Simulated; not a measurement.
**LuRu2Si2 (ThCr2Si2 type): equation of state**

An exercise on one series of results from a longer session: the logs are not shown, and one member is left open.

Program: an electronic-structure code. Level of theory: DFT r²SCAN, scalar-relativistic, plane waves, PAW. These are calculated values, not measurements.

## Starting point

It takes space group I4/mmm (No. 139, tetragonal). The conventional cell has a = 4.139 Å, b = 4.139 Å, c = 9.407 Å, α = 90.00°, β = 90.00°, γ = 90.00°. Around Lu (site symmetry 4/mmm) lie 8 Ru at 3.13 Å and 10 Si at 3.17 to 3.47 Å. Ru (site symmetry -4m2) is surrounded by 4 Si at 2.35 Å. Si (site symmetry 4mm) has 4 Ru at 2.35 Å and 1 Si at 2.46 Å and 4 Lu at 3.17 Å as nearest neighbours.

Coordinates:

```xyz
5
Lattice="-2.0695 2.0695 4.7034 2.0695 -2.0695 4.7034 2.0695 2.0695 -4.7034" Properties=species:S:1:pos:R:3 pbc="T T T"
Lu    0.0000    0.0000    0.0000
Ru    0.0000    2.0695    2.3517
Ru    2.0695    0.0000    2.3517
Si    0.0000    0.0000    3.4738
Si    0.0000    0.0000    5.9330
```

An earlier run at r²SCAN left this cell at 16.115 Å³/atom and -0.01 GPa (10×10×10 mesh).

Volume factors to run: 0.980, 1.020, 0.960, 1.040, 1.070.

Set-up of the first run:

Input file input.yaml:

```yaml
crystal:
  lattice:
    - [-2.0556219455, 2.0556219455, 4.6718669805]
    - [2.0556219455, -2.0556219455, 4.6718669805]
    - [2.0556219455, 2.0556219455, -4.6718669805]
  atoms:
    - { symbol: Lu, position: [0.0, 0.0, 0.0] }
    - { symbol: Ru, position: [0.75, 0.25, 0.5] }
    - { symbol: Ru, position: [0.25, 0.75, 0.5] }
    - { symbol: Si, position: [0.3692863889, 0.3692863889, 0.0] }
    - { symbol: Si, position: [0.6307136111, 0.6307136111, 0.0] }
basis:
  ecutwfc: 500
  ecutrho_ratio: 4
kpoints:
  mp_grid: { grid: [10, 10, 10] }
hamiltonian:
  xc: r2scan
scf:
  occupations: { method: gaussian, width: 0.05 }
output:
  forces: true
  stress: true
  eigenvalues: true
relax:
  f_tol: 0.01
  max_steps: 40
  cell: { stress_tol: 0.1, fix: [volume] }
```

On the command line:

```
dft run input.yaml --threads 4 --pin off --max-ram 8192MiB --backend cpu --events-out ev --progress --plain --runs-dir out
```

Steps of the session up to this table: Volume × 0.980; At 1.020 of the relaxed volume; Volume × 0.960; Scaling the volume by 1.040; Volume × 1.070.

One table of the session follows, with a row left open; its other results are not shown here.

It belongs to the step «Energy and pressure against volume». 

| volume (Å³/atom) | energy (meV/atom) | pressure (GPa) |
| --- | --- | --- |
| 15.471 | 14.71 | 7.61 |
| 15.793 | ? | ? |
| 16.115 | 0.00 | -0.01 |
| 16.438 | 3.26 | -3.19 |
| 16.760 | 12.57 | -6.02 |
| 17.243 | 36.39 | -9.66 |

Estimate the missing values for volume (Å³/atom) = 15.793.

Worked estimate for «energy (meV/atom)». A straight line through the neighbours (15.471, 14.71) and (16.115, 0.00) gives 14.71 + (0.00 − 14.71) × (15.793 − 15.471) / (16.115 − 15.471) = 7.36; a parabola fitted to 3 rows on both sides gives 3.82.

The run gave: energy (meV/atom): 3.54; pressure (GPa): 3.59. In «energy (meV/atom)» the line misses by +3.82 and the parabola by +0.28.

Wall times with 5 atoms in the input, where recorded: r2SCAN fixed-volume relaxation (5 runs), 47 to 52 s each; r2SCAN single point, 63 s. They ran on 4 threads of Arm Neoverse V1. This isn't a like-for-like benchmark. The hosts were shared, so the times are rough. The program was a development build.
